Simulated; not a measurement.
# Ga4AsP3: the cost of one run

Program: an electronic-structure code. Level of theory: DFT PBE, scalar-relativistic, plane waves, PAW. These are calculated values, not measurements.

### Step 1. The starting structure

Symmetry: Amm2, No. 38, orthorhombic system. The conventional cell has a = 3.934 Å, b = 7.870 Å, c = 11.128 Å, α = 90.00°, β = 90.00°, γ = 90.00°. Ga (site symmetry mm2) has 2 P at 2.38 Å and 2 As at 2.44 Å in its first shell of neighbours. Around Ga (site symmetry m) lie 3 P at 2.39 to 2.40 Å and 1 As at 2.46 Å. Ga (site symmetry mm2) is surrounded by 4 P at 2.41 Å. P (site symmetry m) has 4 Ga at 2.38 to 2.41 Å in its first shell of neighbours. P (site symmetry mm2) has 4 Ga at 2.39 to 2.41 Å in its first shell of neighbours. Around As (site symmetry mm2) lie 4 Ga at 2.44 to 2.46 Å.

As a file:

```
CELL_PARAMETERS angstrom
3.93429 0.00000 0.00000
0.00000 3.93496 5.56420
0.00000 -3.93496 5.56420
ATOMIC_POSITIONS crystal
Ga 0.00000 0.99507 0.99507
Ga 0.50000 0.50726 0.99713
Ga 0.50000 0.99713 0.50726
Ga 0.00000 0.50029 0.50029
P 0.00000 0.62487 0.12514
P 0.00000 0.12514 0.62487
P 0.50000 0.62505 0.62505
As 0.50000 0.12519 0.12519
```

The start is the relaxed end of an invented cell (made as: elements ordered on the sites of the GaAs type, As/P on As (Amm2, No. 38)), taken up again for a closer look.

### Step 2. A first look at the guess

input.yaml

```yaml
crystal:
  lattice:
    - [3.934294, 0.0, 0.0]
    - [0.0, 3.934958, 5.564202]
    - [0.0, -3.934958, 5.564202]
  atoms:
    - { symbol: Ga, position: [0.0, 0.995069, 0.995069] }
    - { symbol: Ga, position: [0.5, 0.507261, 0.997126] }
    - { symbol: Ga, position: [0.5, 0.997126, 0.507261] }
    - { symbol: Ga, position: [0.0, 0.500293, 0.500293] }
    - { symbol: P, position: [0.0, 0.624873, 0.125141] }
    - { symbol: P, position: [0.0, 0.125141, 0.624873] }
    - { symbol: P, position: [0.5, 0.625048, 0.625048] }
    - { symbol: As, position: [0.5, 0.125189, 0.125189] }
basis:
  ecutwfc: 420
kpoints:
  mp_grid: { grid: [4, 4, 4] }
hamiltonian:
  xc: pbe
scf:
  occupations: { method: gaussian, width: 0.1 }
  lower_state_search: "off"
output:
  forces: true
  stress: true
  eigenvalues: true
```

On the command line:

```bash
> dft run input.yaml --threads 4 --pin off --max-ram 8192MiB --backend cpu --events-out ev --progress --plain --runs-dir out
```

What time and memory should one allow on 4 threads of Intel Xeon Platinum 8175M at 2.50GHz (Skylake/Cascade Lake), shared host?

About 5.8 s, with a peak of 0.57 GiB.
